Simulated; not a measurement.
```
CELL_PARAMETERS angstrom
0.00000 2.41997 2.41997
2.41997 0.00000 2.41997
2.41997 2.41997 0.00000
ATOMIC_POSITIONS crystal
Zr 0.00000 0.00000 0.00000
O 0.25000 0.25000 0.25000
O 0.75000 0.75000 0.75000
```

PBE, hard PAW set made for 700 eV, wave cutoff 700 eV, 4×4×4 mesh, fixed fractional positions. The pressure is 55.6 GPa and the gap on the mesh 3.75 eV.

(1) The cell is scaled evenly to 1.128 times its volume. What pressure and gap follow, and what mean bulk modulus do the two pressures imply?

Results:

(1) 12.0 GPa, gap 3.44 eV; B = −ΔP/Δln V ≈ 363 GPa over this range.

The cell is a model at fixed atoms and needn't be the relaxed known crystal. Spin-orbit coupling is left out. The mesh is coarse, so these values aren't converged.
